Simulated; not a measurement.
## LiPd: zone-centre modes

Computed with an electronic-structure code, DFT PBE, scalar-relativistic, plane waves, PAW. Cutoff 420 eV, 24×24×24 k-points (Γ-centred), Fermi-Dirac smearing of 0.15 eV. No spin polarisation. Phonons by linear response, acoustic sum rule imposed.

Relaxed structure:
```
CELL_PARAMETERS angstrom
1.39662 0.80634 4.18333
-1.39662 0.80634 4.18333
0.00000 -1.61268 4.18333
ATOMIC_POSITIONS crystal
Li 0.00000 0.00000 0.00000
Pd 0.50000 0.50000 0.50000
```

The cell was found from a structure generator's guess, not taken from experiment. In a metal, frequencies depend on the k mesh and the smearing, soft modes most.

(1) Is this structure stable against zone-centre distortions?

(2) List the optical modes at Γ (i marks imaginary ones).

Answers

(1) Yes, at Γ: no optical mode is imaginary. Strains and other wave vectors aren't tested by this run.

(2)
| frequency (cm⁻¹) | degeneracy |
| --- | --- |
| 188 | 2 |
| 386 | 1 |

Cost: the PBE phonon run behind this took 12 min (wall time) on one thread of Intel Xeon 6975P-C (Granite Rapids), with a peak memory of 3 GiB. The host was shared, so the time is rough. The program was a development build.
